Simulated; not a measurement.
# Relaxing LiV₃

The calculation used DFT PBE, scalar-relativistic, plane waves, PAW. Cutoff 420 eV, Γ-centred k mesh, Gaussian smearing, no spin polarisation in the final step.

LiV₃ was placed on the BiF3 (D0_3) structure type (Fm-3m, No. 225), with Li in place of Bi, V in place of F, at a guessed volume.

```
Li V
1.0
     0.00000    3.07330    3.07330
     3.07330    0.00000    3.07330
     3.07330    3.07330    0.00000
Li V
1 3
Direct
  0.00000 0.00000 0.00000
  0.50000 0.50000 0.50000
  0.25000 0.25000 0.25000
  0.75000 0.75000 0.75000
```

Steps on the 6×6×6 mesh (4 atoms). 4 of 5 steps are shown, and the free energy counts from the last. Trial steps that were taken back and renewals of the plane-wave basis can be among the rows.

```json
{"step": "1", "ΔF (meV/atom)": "43.5", "V (Å³/atom)": "14.51", "P (GPa)": "-9.96"}
{"step": "2", "ΔF (meV/atom)": "4.4", "V (Å³/atom)": "12.82", "P (GPa)": "4.14"}
{"step": "3", "ΔF (meV/atom)": "-0.3", "V (Å³/atom)": "13.27", "P (GPa)": "-0.56"}
{"step": "5", "ΔF (meV/atom)": "0.0", "V (Å³/atom)": "13.22", "P (GPa)": "0.00"}
```

A final relaxation ran on a 14×14×14 mesh. The relaxed crystal, Fm-3m (No. 225):

```cif
data_structure
_symmetry_space_group_name_H-M 'Fm-3m'
_symmetry_Int_Tables_number 225
_cell_length_a 5.9589
_cell_length_b 5.9589
_cell_length_c 5.9589
_cell_angle_alpha 90.000
_cell_angle_beta 90.000
_cell_angle_gamma 90.000
_cell_volume 211.59
loop_
_atom_site_label
_atom_site_type_symbol
_atom_site_symmetry_multiplicity
_atom_site_Wyckoff_symbol
_atom_site_fract_x
_atom_site_fract_y
_atom_site_fract_z
_atom_site_occupancy
Li1 Li 4 a 0.00000 0.00000 0.00000 1
V1 V 4 b 0.50000 0.00000 0.00000 1
V2 V 8 c 0.25000 0.75000 0.75000 1
```

| Item | Value |
| --- | --- |
| Volume per atom | 13.22 Å³ |
| Density | 5.02 g/cm³ |
| Energy over the elements | 0.39 eV/atom |
| Gap on the 14×14×14 mesh | 0 eV (a metal) |

Energies over the elements count from the elements' standard structures at the same level, with no empirical corrections.

The final run used a 14×14×14 mesh on its 4-atom cell and 0.10 eV smearing. The k mesh leaves about 4 meV/atom of noise in metals.

A structure relaxed within its symmetry needn't be a true minimum.

Cost: 3 runs of about 0.61 core-minutes in all, on Arm Neoverse V2 (shared hosts).